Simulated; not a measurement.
input.yaml

```yaml
crystal:
  lattice:
    - [0.0, 3.6182837686, 3.6182837686]
    - [3.6182837686, 0.0, 3.6182837686]
    - [3.6182837686, 3.6182837686, 0.0]
  atoms:
    - { symbol: Bi, position: [0.125, 0.125, 0.125] }
    - { symbol: Bi, position: [0.875, 0.875, 0.875] }
hamiltonian:
  xc: r2scan
  pseudopotentials:
    kind: paw
    paw:
      Bi: "pseudopotentials/Bi.paw"
basis:
  ecutwfc: 500
  fft_grid_basis: typed
kpoints:
  mp_grid: { grid: [9, 9, 9], shift: [0, 0, 0] }
magnetization:
  spin_polarized: false
scf:
  occupations: { method: fermi_dirac, width: 0.1 }
  lower_state_search: "off"
output:
  stress: true
  write_density: true
  write_potential: true
  elf: true
  volumetric_format: npy
```

Output

```
Engine: dft, x86_64-unknown-linux-gnu
Pseudopotentials: kind: paw
Pseudopotential: Bi, paw, valence charge 15, recommended cutoff 500 eV (meta_gga) 
Functional definition: r2SCAN
  parameter k0 = 0.174
  parameter k1 = 0.065
  parameter a1 = 4.9479
  exchange = r2scan_x(k0 = k0, k1 = k1, a1 = a1)
  correlation = r2scan_c
Crystal: 2 atoms, lattice volume = 94.741 Å³
Basis set: ecut = 500 eV, 2421 PW (Γ), exchange–correlation on 160×160×160 points (64 copies of the dense FFT grid, shifted against one another)
Bands: 19, of which v1, the nominal top of the filled ones, is band 15 counted from 1 (14 counted from 0)
Symmetry: 48 space group operations
Space group: Fd-3m (ITA 227), of the structure as read, at distance tolerance 4.6e-5 Å
k-points: 35 of 729
Non-local potential: Bi, projectors of the file, l = 0: 2, l = 1: 2, l = 2: 2, l = 3: 2
PAW form: soft (Blöchl's): semilocal exchange-correlation on the pseudo side does not see the compensation charge
PAW frozen core: Bi, regenerated for the run's functional (the file was generated under x = pbe(κ = 0.804, μ = 0.2195149727645171), c = pbe(β = 0.06672455060314922))
PAW one-centre angular grid: Bi, 590 points (default); XC on 160 Gauss nodes
Initial density: superposition of atomic densities (neutral atoms: chi_scale 0, normalization atom), corrected by the library's trained network
Initial wavefunctions: pseudopotential atomic-orbital guess
Functional: x = r2scan, c = r2scan; τ floored in thin density (d = 2e-4 eV/Å³)
SCF iter   1: F=-24821.633108 eV  HF=-24821.632563 eV  |F-HF|=5.45e-4  |Δ(HF+E_count)|=         —  Δρ=2.75e-3  dr2=6.29e-3  dr2_τ=6.31e-4  ethr=1.77e-3  ⟨swp⟩=6.2  Hψ=3432  notcnv=0
SCF iter   2: F=-24821.635233 eV  HF=-24821.635130 eV  |F-HF|=1.03e-4  |Δ(HF+E_count)|=   2.57e-3  Δρ=1.53e-3  dr2=2.26e-3  dr2_τ=5.60e-5  ethr=2.10e-5  ⟨swp⟩=2.2  Hψ=1460  notcnv=0
SCF iter   3: F=-24821.635676 eV  HF=-24821.635725 eV  |F-HF|=4.91e-5  |Δ(HF+E_count)|=   5.95e-4  Δρ=3.70e-4  dr2=3.91e-4  dr2_τ=2.64e-6  ethr=7.52e-6  ⟨swp⟩=2.0  Hψ=985  notcnv=0
SCF iter   4: F=-24821.635723 eV  HF=-24821.635731 eV  |F-HF|=7.60e-6  |Δ(HF+E_count)|=   5.98e-6  Δρ=1.63e-4  dr2=6.66e-5  dr2_τ=3.08e-7  ethr=1.30e-6  ⟨swp⟩=2.6  Hψ=1171  notcnv=0
SCF iter   5: F=-24821.635718 eV  HF=-24821.635717 eV  |F-HF|=1.66e-6  |Δ(HF+E_count)|=   1.44e-5  Δρ=4.96e-5  dr2=3.50e-6  dr2_τ=3.00e-8  ethr=2.22e-7  ⟨swp⟩=2.0  Hψ=772  notcnv=0
SCF iter   6: F=-24821.635719 eV  HF=-24821.635719 eV  |F-HF|=1.48e-7  |Δ(HF+E_count)|=   2.30e-6  Δρ=1.21e-5  dr2=1.57e-7  dr2_τ=5.68e-9  ethr=1.17e-8  ⟨swp⟩=2.9  Hψ=1188  notcnv=0
SCF iter   7: F=-24821.635719 eV  HF=-24821.635719 eV  |F-HF|=2.47e-9  |Δ(HF+E_count)|=   1.82e-7  Δρ=2.68e-6  dr2=8.33e-9  dr2_τ=2.01e-10  ethr=3.33e-10  ⟨swp⟩=11.5  Hψ=5400  notcnv=0
SCF 1 converged in 7 iterations: F = -24821.635719 eV  dr2 = 8.33e-9
SCF converged after 7 iterations
Free energy (F): -24821.635719 eV
Harris-Foulkes:  -24821.635719 eV  (|F-HF|=2.47e-9)
Internal energy: -24821.600388 eV  (E = F + TS)
E sigma→0 (E₀):  -24821.618053 eV
Entropy (-TS):   -0.035331 eV (-17.666 meV/atom)
Fermi energy:    6.120596 eV
--- Per-component energies (eV) ---
  E_band       = -342.766583
  E_kinetic    = 601.514889
  E_local      = -3769.125352  (includes V_loc(G=0)·N_el)
  E_nonlocal   = 1121.237354
  E_hartree    = 1292.119644
  E_xc         = -280.125936
  E_vxc        = -311.397494  (∫ρ·V_xc dr)
  E_paw        = -21377.220979  (= ΣΔE_a)
  E_vpaw       = -591.322038  (= ΣTr[D̂ρ^β])
  E_aug_tail   = -0.000520  (compensation charges beyond the density's cutoff)
  E_vtau       = 22.083114  (kinetic-family band-sum trace: ∫τ·v_τ [+ j·A + Jᵃ·Aᵃ] dr)
  E_ewald      = -2411.750582
  E_core_change = 1.751094  (= ΣΔE_core)
  E_smearing   = -0.035331  (= −TS)
  E_closure    = 0.000000  (closes the sum)
  Σ components = -24821.635719   (vs F -24821.635719, Δ=0.00e0)
--- Stress (GPa, compression-positive) ---
       -0.010908       0.000000      -0.000000
        0.000000      -0.010908      -0.000000
       -0.000000      -0.000000      -0.010908
  P = ⅓ Tr σ = -0.0109 GPa (-0.109 kbar)
--- Band table (eV; the first three rows and the last of 35) ---
  k-point 0: bands = ["-17.4916", "-17.4916", "-17.4916", "-17.4462", "-17.4462", "-17.2609", "-17.2609", "-17.2510", "-17.2510", "-17.2510", "-6.9307", "-1.8074", "4.6673", "4.6673", "4.6673", "7.0264", "7.0264", "7.0264", "9.6841"]
  k-point 1: bands = ["-17.4964", "-17.4964", "-17.4895", "-17.4395", "-17.4395", "-17.2720", "-17.2720", "-17.2537", "-17.2413", "-17.2413", "-6.8508", "-2.0145", "4.5294", "4.5294", "4.5382", "7.1810", "7.2205", "7.2205", "10.1845"]
  k-point 2: bands = ["-17.5048", "-17.5048", "-17.4840", "-17.4265", "-17.4265", "-17.2856", "-17.2856", "-17.2608", "-17.2309", "-17.2309", "-6.6232", "-2.5398", "4.2060", "4.2493", "4.2493", "7.6219", "7.6219", "7.8161", "11.1202"]
  k-point 34: bands = ["-17.5350", "-17.5311", "-17.4149", "-17.3813", "-17.3699", "-17.3456", "-17.3423", "-17.3178", "-17.2016", "-17.1977", "-5.2146", "-4.6087", "2.5995", "2.9000", "6.4030", "7.0316", "9.0527", "9.4030", "12.1853"]
```

Launched by

```sh
dft run input.yaml --threads 1 --pin off --max-ram 3584MiB --backend cpu --events-out ev --progress --plain --runs-dir out
```

On 1 thread of Intel(R) Xeon(R) Platinum 8259CL CPU @ 2.50GHz (Skylake/Cascade Lake) (shared host) this took about 20 s of wall time and 20 s of CPU time.
